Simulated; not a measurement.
# ¹⁷O NMR of the central transition in WO₃ at a changed volume

Cell: an entry of the Crystallography Open Database (COD), relaxed with PBE at fixed cell and then changed (volume scaled by 0.94, ions relaxed).

Space group P4/ncc:1 (No. 130); a = 5.1805, c = 7.7021 Å.

| site | Wyckoff | site symmetry | x | y | z |
| --- | --- | --- | --- | --- | --- |
| W | 4c | 4.. | 0.5000 | 0.0000 | 0.2801 |
| O5 | 8f | ..2 | 0.1888 | 0.8112 | 0.2500 |
| O13 | 4c | 4.. | 0.5000 | 0.0000 | 0.0091 |

One atom of each set is listed.

The numbers come from a DFT calculation (PBE, plane waves and PAW, scalar-relativistic, 420 eV cutoff, Γ-centred 5×5×3 k-points, Fermi–Dirac smearing 0.02 eV).

¹⁷O has I = 5/2 and Q = -25.58 mb (Pyykkö 2018); at 28.2 T its Larmor frequency is ν₀ = 162.8 MHz. Only the quadrupole interaction is simulated: positions count from each site's isotropic chemical shift, and J coupling is left out, as are shift anisotropy and dipolar coupling, which fast spinning averages.

Q: Give C_Q, η, the quadrupolar product P_Q = |C_Q|(1 + η²/3)^½, the second-order isotropic shift and the breadth of the pattern (fast magic-angle spinning) for each O site.

A: 

```csv
site,first shell,C_Q (MHz),η,P_Q (MHz),δ_QIS (ppm),breadth (kHz)
O5,"2 W at 1.90 Å, angle 153°",-2.47,0.62,2.62,-1.55,0.585
O13,"2 W at 1.76–2.09 Å, angle 180°",-0.980,0.00,0.980,-0.217,0.0759
```

δ_QIS = −(ν_Q²/30ν₀²)[I(I+1) − 3/4](1 + η²/3) × 10⁶ ppm with ν_Q = 3|C_Q|/[2I(2I−1)]; it falls as 1/B₀² in ppm, and the breadth as 1/B₀ in kHz.

An axis of threefold or higher order runs through O13, so V_zz lies along it and η is zero.

Without spin–orbit coupling the gradients at and beside W can be off by some per cent, at some sites by more. At this changed cell the PBE pressure is 8 GPa.

The relaxation (7 steps) took 33 s of wall time (1.8 min of CPU time) and 0.83 GiB at its peak, on 4 threads of Intel Xeon Platinum 8259CL CPU @ 2.50GHz (Skylake/Cascade Lake) (x86_64; 16 cores open to the job, memory cap 8.0 GiB, no GPU), a shared host with a load of 0.6 a core.
